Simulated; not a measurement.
Mo2C: before and after

Theory: DFT PBE, scalar-relativistic, plane waves, PAW. Settings: cutoff 420 eV, Γ-centred meshes no coarser than 0.19 Å⁻¹ for metals and 0.3 Å⁻¹ for insulators (2π included), Gaussian smearing.

The start was the AlB2 type (P6/mmm, No. 191), relaxed within its symmetry. A cell of 6 atoms (2 times the primitive one) was then disturbed at random, relaxed without symmetry and relaxed once more on a fine mesh. The k mesh leaves about 4 meV/atom of noise in metals.

Before:

Space group P6/mmm (No. 191). a = 4.186 Å, b = 4.186 Å, c = 2.703 Å, α = 90.00°, β = 90.00°, γ = 120.00°
| atom | site | symmetry | x | y | z |
| --- | --- | --- | --- | --- | --- |
| Mo | 2d | -6m2 | 0.3333 | 0.6667 | 0.5000 |
| C | 1a | 6/mmm | 0.0000 | 0.0000 | 0.0000 |

After:

```cif
data_structure
_symmetry_space_group_name_H-M 'Pmn2_1'
_symmetry_Int_Tables_number 31
_cell_length_a 3.0536
_cell_length_b 5.4905
_cell_length_c 4.3821
_cell_angle_alpha 90.000
_cell_angle_beta 90.000
_cell_angle_gamma 90.000
_cell_volume 73.47
loop_
_atom_site_label
_atom_site_type_symbol
_atom_site_symmetry_multiplicity
_atom_site_Wyckoff_symbol
_atom_site_fract_x
_atom_site_fract_y
_atom_site_fract_z
_atom_site_occupancy
Mo1 Mo 2 a 0.50000 0.93668 0.68365 1
Mo2 Mo 2 a 0.50000 0.42376 0.89991 1
C1 C 2 a 0.50000 0.28579 0.41644 1
```

Problem. Is this a distortion of the same structure or a reconstruction, and what lowers the energy?

Solution. A reconstruction, from P6/mmm (No. 191) to Pmn2_1 (No. 31). Each Mo has on average 10 Mo contacts in place of 5, longer on average (2.53 → 2.86 Å); C–Mo bonds form, at 2.21 Å where the closest pair was 2.77 Å apart.

Problem. What does it gain?

Solution. 2007 meV/atom, with the volume going from 13.67 to 12.24 Å³/atom. Against the elements the energy goes from 1.99 to -0.02 eV/atom.

Cost: 4 runs of about 17 core-minutes in all, on Arm Neoverse V1 (shared hosts).